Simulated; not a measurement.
C2F4 on a (001) slab of C (R-3m (No. 166)), a single plane, 1 a cell of 47.4 Å², relaxed and still whole (its atoms last):

```
CELL_PARAMETERS angstrom
7.39515 0.00000 0.00000
-3.69757 6.40439 0.00000
0.00000 0.00000 18.00161
ATOMIC_POSITIONS crystal
C 0.55556 0.44444 0.44440
C 0.55563 0.77704 0.44438
C 0.55486 0.11030 0.44403
C 0.88898 0.44370 0.44442
C 0.88815 0.77696 0.44436
C 0.88889 0.11108 0.44444
C 0.22149 0.44364 0.44446
C 0.22222 0.77773 0.44402
C 0.22228 0.11034 0.44409
C 0.44396 0.22120 0.44407
C 0.44471 0.55526 0.44446
C 0.44403 0.88865 0.44403
C 0.77812 0.22192 0.44435
C 0.77736 0.55533 0.44443
C 0.77730 0.88789 0.44444
C 0.11066 0.22199 0.44441
C 0.11061 0.55450 0.44436
C 0.11139 0.88857 0.44403
F 0.07406 0.94626 0.62731
C 0.28114 0.04614 0.62740
F 0.36698 0.25230 0.62797
C 0.39189 0.94898 0.62702
F 0.59897 0.04883 0.62716
F 0.30605 0.74283 0.62648
```

Level of theory: DFT PBE+D3(BJ), scalar-relativistic, plane waves, PAW. Cutoff 420 eV; k points 3×3×1 on the computed 24-atom cell (Γ-centred); Gaussian smearing, width 0.05 eV; no spin polarisation. A dipole correction removes the field between periodic images along c.

It binds with 0.27 eV a molecule against the clean slab and the free molecule (no zero-point or thermal terms); its shortest contact is F–C 3.36 Å. Take first-order desorption with no barrier to adsorption, no reaction on the face and an assumed prefactor of 10^13 s⁻¹.

Q: How long does a molecule stay at 300 K?

A: τ = ν⁻¹·exp(E/k_BT) with k_BT = 0.0259 eV: E/k_BT = 10.4, so τ ≈ 3×10^-9 s. At about one hit a site a second (10⁻⁶ mbar) the coverage is near τ × 1 s⁻¹, so a layer needs roughly 3×10^2 mbar.

Q: Where does its peak lie in a desorption experiment heated at 2 K/s?

A: The peak obeys E/(k_B·T_p²) = (ν/β)·exp(−E/k_BT_p). Solving gives T_p ≈ 103 K (E/k_BT_p = 30.5). An error of 0.1 eV in E moves it by about 38 K, and larger molecules have larger prefactors, which lowers it.

Q: Is this physisorption or chemisorption?

A: The tightest contact, C–C 3.37 Å, is 2.22 times the sum of covalent radii, and deformation and lateral interaction add up to -0.02 eV; under 0.01 e cross the plane between them. This is physisorption.

Wall-clock times, where recorded: PBE+D3(BJ) single point (3 runs, 6 to 24 atoms), 8.1 to 19 s each on 2 threads; PBE+D3(BJ) cell relaxation (2 atoms), 23 s on one thread; PBE+D3(BJ) relaxation (5 runs, 6 to 24 atoms), 11 s to 6.1 min each on 2 to 4 threads. They ran on various Arm Neoverse and Intel Xeon processors. Launch command of the longest: `dft run input.yaml --threads 2 --pin off --max-ram 6144MiB --backend cpu --events-out ev --progress --plain --runs-dir out`. The times give a sense of scale, and aren't a controlled comparison. The hosts were shared with other jobs. The program was a development build.
